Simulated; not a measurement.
Computed with DFT PBE, scalar-relativistic, plane waves, PAW. All cells share a 420 eV cutoff and Γ-centred k meshes spaced at most about 0.3 Å⁻¹ (about 0.25 or finer for metals, 2π included). No spin polarisation.

These are static total energies at zero pressure.

Two forms of In₂SbAs were relaxed alike.

A.

```
In Sb As
1.0
     4.53261    0.00000    0.00000
     0.00000    4.53261    0.00000
     0.00000    0.00000    6.41732
In Sb As
2 1 1
Direct
  0.50000 0.00000 0.76646
  0.00000 0.50000 0.23354
  0.00000 0.00000 0.50000
  0.50000 0.50000 0.00000
```

B.

```
In Sb As
1.0
     4.52411    0.00000    0.00000
    -2.26205    3.91799    0.00000
     0.00000    0.00000    7.44951
In Sb As
2 1 1
Direct
  0.00000 0.00000 0.48670
  0.66667 0.33333 0.01521
  0.00000 0.00000 0.87307
  0.66667 0.33333 0.37601
```

**Question.** Which form is favoured at zero pressure, and by what margin per atom?

**Answer.** A is lower, by 13 meV/atom. A has Sb and As ordered on zinc blende sites, space group P-4m2 (No. 115), 33.0 Å³/atom and no gap on its mesh; B has Sb and As ordered on wurtzite sites, space group P3m1 (No. 156), 33.0 Å³/atom and no gap. In A, around In lie 2 As at 2.72 Å and 2 Sb at 2.84 Å; Sb has 4 In at 2.84 Å; around As lie 4 In at 2.72 Å. In B, In on its first site has 3 As at 2.74 Å and 1 Sb at 2.88 Å; Sb has 4 In at 2.82–2.88 Å; As is surrounded by 4 In at 2.69–2.74 Å; 1 more site not described. Both come from invented guesses. Shaken at random and relaxed again, B came back.

The k mesh leaves some 4 meV/atom of noise in the energy of each metallic cell. Spin–orbit coupling, which can matter for Sb, is left out. The zero gap of P-4m2, P3m1 may come from the functional, which often closes small gaps. Cells without such a test can be saddle points.
